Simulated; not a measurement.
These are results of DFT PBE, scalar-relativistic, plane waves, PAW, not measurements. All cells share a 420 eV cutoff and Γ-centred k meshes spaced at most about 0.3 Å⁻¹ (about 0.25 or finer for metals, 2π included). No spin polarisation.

All energies are static (0 K, no zero-point motion).

Compare these two cells of RbAl2, each relaxed at this level.

A.

```
Rb Al
1.0
     5.76933    0.00000    0.00000
    -2.88466    4.99638    0.00000
     0.00000    0.00000    3.00658
Rb Al
1 2
Direct
  0.00000 0.00000 0.50000
  0.66667 0.33333 0.00000
  0.33333 0.66667 0.50000
```

B.

```
Rb Al
1.0
     4.53837    0.00000    0.00000
    -2.26918    3.93034    0.00000
     0.00000    0.00000    5.95531
Rb Al
1 2
Direct
  0.00000 0.00000 0.00000
  0.33333 0.66667 0.50000
  0.66667 0.33333 0.50000
```

Task: Which would you expect to be lower, and how large is the difference?

Result: B is lower, by 0.38 eV/atom. A has space group P-6m2 (No. 187), 28.9 Å³/atom and no gap on its mesh; B has the AlB2 type, space group P6/mmm (No. 191), 35.4 Å³/atom and no gap. Counting all near atoms (those within 1.25 times the shortest distance at each site; a plus sign parts nearer from farther groups; a slash parts the counts of unlike sites), A has Rb 2+9, Al 2+9/2+12 and B has Rb 12+6, Al 3. The lower one is the more open, so pressure narrows the difference. Even the lower one lies +0.26 eV/atom against the reference forms of the elements (uncorrected), so neither is stable at this level. In A, Rb is surrounded by 2 Rb at 3.01 Å, 3 Al at 3.33 Å and 6 Al at 3.65 Å; Al on its first site is surrounded by 2 Al at 3.01 Å, 6 Al at 3.65 Å and 6 Rb at 3.65 Å; around Al on its second site lie 2 Al at 3.01 Å, 3 Rb at 3.33 Å and 6 Al at 3.65 Å. In B, Rb is surrounded by 12 Al at 3.97 Å and 6 Rb at 4.54 Å; Al is surrounded by 3 Al at 2.62 Å and 6 Rb at 3.97 Å. Both come from invented guesses.

Cells relaxed within their symmetry can be saddle points.
